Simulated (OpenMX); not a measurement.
Runs of OpenMX 3.8.5 on MgSe. Symmetry: Pmmm, No. 47, orthorhombic system. The conventional cell has a = 3.054 Å, b = 3.112 Å, c = 4.877 Å, α = 90.00°, β = 90.00°, γ = 90.00°. Around Mg (site symmetry mmm) lie 4 Se at 2.89 Å and 4 Mg at 3.05 to 3.11 Å. Se (site symmetry mmm) is surrounded by 4 Mg at 2.89 Å and 4 Se at 3.05 to 3.11 Å. The cell was built by a generator and needn't be a form met in nature.

```tsv
cell	pressure (GPa)
Pmmm, 23.18 Å³/atom	(a)
Pmmm, 21.36 Å³/atom	4.3
Pmmm, 25.07 Å³/atom	-2.5
Pmmm, 24.11 Å³/atom	-1.2
Pmmm, 22.26 Å³/atom	(b)
```

Alike in all rows: task band structure; level PBE; potentials or basis OpenMX 2013 PBE set, Mg7.0-s3p2d1, Se7.0-s3p2d2, grid cutoff 500 Ry; no spin polarisation; k mesh 7 × 7 × 5; smearing fermi-dirac 0.05 eV.

Q: Estimate the missing entries.

A: (a) 0.3; (b) 2.1.

Caveats: the basis of atomic orbitals isn't converged, which shifts pressures, moduli and gaps.

Time and hardware: 5 timed runs behind this (PBE band structure; inputs of 2 atoms) needed 48 to 52 s of wall time each (median 49 s), on one thread of Arm Neoverse V2. Launch command: `openmx MgSe.dat -nt 1 > MgSe.std`. The hosts were shared with other jobs.
